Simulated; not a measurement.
## Replacing Se in RbAcSe2

Computed with an electronic-structure code (plane waves, PAW, 600 eV cutoff): LDA, scalar-relativistic, spin polarisation where moments were expected, Gaussian smearing of 0.05 eV.

RbAcSe2 was relaxed to zero pressure in the NaFeO2-type structure, built from a prototype.

Symmetry: R-3m, No. 166, trigonal system. The conventional cell has a = 4.507 Å, b = 4.507 Å, c = 23.170 Å, α = 90.00°, β = 90.00°, γ = 120.00°. Rb (site symmetry -3m) has 6 Se at 3.42 Å as nearest neighbours. Ac (site symmetry -3m) has 6 Se at 3.08 Å as nearest neighbours. Se (site symmetry 3m) has 3 Ac at 3.08 Å and 3 Rb at 3.42 Å as nearest neighbours. Neighbours are those within 15 % of a site's shortest distance, so a longer bond may be listed from one end only.

Results for RbAcSe2: a (Å) 4.507, c (Å) 23.170, V (Å³/atom) 33.97, shortest unlike bond (Å) 3.08, gap (eV) 2.26, B0 (GPa) 35, E_f (eV/atom) -1.79.

All Se is replaced by Te and the cell relaxed again in the same space group. What comes out?

RbAcTe2: a (Å) 4.760, c (Å) 24.716, V (Å³/atom) 40.41, shortest unlike bond (Å) 3.29, gap (eV) 1.66, E_f (eV/atom) -1.47.

The volume changes by +19.0 %, or +6.0 % in mean length, and the shortest unlike bond by 0.21 Å. The formation energy moves by 0.32 eV/atom, so RbAcSe2 is the more strongly bound against its own elements.

Whether RbAcSe2 and RbAcTe2 form in this structure isn't claimed. The heavy elements are treated without spin–orbit coupling. The PAW datasets were made for PBE. The gaps are differences of one-electron levels. E_f is the formation energy from the elements run alike, at 0 K, without zero-point energy or dispersion between the molecules, chains or layers of the solid elements; it is good to about 0.01 eV/atom as a calculation.

All runs used the PAW datasets of the set soft_2.

Wall-clock times with 4 atoms in the input, where recorded: LDA fixed-volume relaxation (4 runs), 37 to 41 s each; LDA single point (2 runs), 45 to 55 s each. They ran on 4 threads of Arm Neoverse N1. Launch command: `dft run input.yaml --threads 4 --pin off --max-ram 4096MiB --backend cpu --events-out ev --progress --plain --runs-dir out`. Each time covers all that its run computed. The hosts were shared with other jobs. The program was a development build.
